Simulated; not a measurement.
## What DFT gives for Mg3Sb2

```
Mg Sb
1.0
     6.49605    0.00000    0.00000
     0.00000    6.49605    0.00000
     0.00000    0.00000    6.49605
Mg Sb
6 4
Direct
  0.00000 0.50000 0.50000
  0.00000 0.50000 0.00000
  0.50000 0.00000 0.50000
  0.00000 0.00000 0.50000
  0.50000 0.00000 0.00000
  0.50000 0.50000 0.00000
  0.25000 0.25000 0.25000
  0.25000 0.75000 0.75000
  0.75000 0.75000 0.25000
  0.75000 0.25000 0.75000
```

Method: r2SCAN, no spin polarisation; PAW, plane waves to 500 eV, 5×5×5 Γ-centred mesh, fermi-dirac occupations (width 0.1 eV), atoms fixed.

Task: What is the formation energy?

Result: -0.38 eV an atom against the elements' usual phases (free molecules for gases, crystals otherwise, with no correction for O₂ or N₂), so it is bound against them; other compounds may still compete. Relaxing would lower it.

Task: Which element gives electrons and which takes them?

Result: Bader charges in e: Mg +1.57, Sb -2.35. In the mean Mg gives up most and Sb takes most.

Task: Describe some of the short contacts.

Result: Mg–Sb at 2.81 Å: least valence density 0.17 e/Å³ and ELF 0.09 there, a closed-shell (ionic or weak) contact. Mg–Mg at 3.25 Å: least valence density 0.09 e/Å³ and ELF 0.24 there. These are pseudo-fields; inside the PAW spheres they differ from the all-electron ones.

Task: What is the band gap?

Result: The gap is 0.91 eV, indirect (the least direct gap found is 0.96 eV). A semilocal functional usually gives too small a gap.

Origin: a known structure type with other elements, at an estimated volume, so it need not be a known compound. Caveats: no spin-orbit coupling, which can shift this gap by tenths of an eV.

The run behind this (10 atoms in its input) needed 2.5 min (wall time) on one thread (processor not recorded). The program was a development build.
